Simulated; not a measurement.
The elements of this relaxed trial crystal are hidden behind letters.

```
lattice vectors (Å)
   5.4370    0.0000    0.0000
   0.0000    5.4370    0.0000
   0.0000    0.0000    5.4370
fractional positions
X 0.7526 0.2474 0.2474
X 0.2474 0.7526 0.2474
X 0.2474 0.2474 0.7526
X 0.7526 0.7526 0.7526
Z 0.0000 0.0000 0.5000
Z 0.5000 0.0000 0.0000
Z 0.0000 0.5000 0.0000
```

All numbers below come from an electronic-structure code, DFT PBE, scalar-relativistic, plane waves, PAW. Settings of the last relaxation (7-atom cell): 420 eV, 6×6×6 k points, Gaussian smearing of 0.10 eV, no spin polarisation.

- Space group: P-43m (No. 215)
- Conventional cell: a = 5.437 Å
- Volume per atom: 22.96 Å³
- Density: 4.26 g/cm³
- Energy over the elements: −2.05 eV/atom
- Gap on the 6×6×6 mesh of the 7-atom cell: 0 eV (a metal)

Energies are uncorrected and count from the elements' standard states at the same level.

Question: X is a d-block element of period 5 and Z is a p-block element of period 2. Which elements are they?

Answer: X = Y, Z = F, so the formula is Y4F3. Density times volume gives a mean mass of 4.26 × 22.96/1.6605 = 58.9 u per atom, and this set has 58.9 u. Y is surrounded by 3 F at 2.35 Å; F has 4 Y at 2.35 Å. Other sets within the hints have nearly the same mass, so mass alone doesn't settle it; this one was computed.

An odd number of electrons in the primitive cell allows no gap without spin; a larger cell or a magnetic state could open one. A structure relaxed within its symmetry needn't be a true minimum. Another cell of the same search, in P-42m, lies 125 meV/atom lower, so this cell isn't the stable form at this level.

Wall-clock times with 7 atoms in the input, where recorded: PBE single point (2 runs), 29 to 30 s each; PBE cell relaxation (3 runs), 16 to 80 s each. They ran on one thread of Intel Xeon at 2.7 GHz. Launch command: `dft run input.yaml --threads 1 --pin off --max-ram 2560MiB --backend cpu --events-out ev --progress --plain --runs-dir out`. Each time covers all that its run computed. The hosts were shared, and the program was a development build.
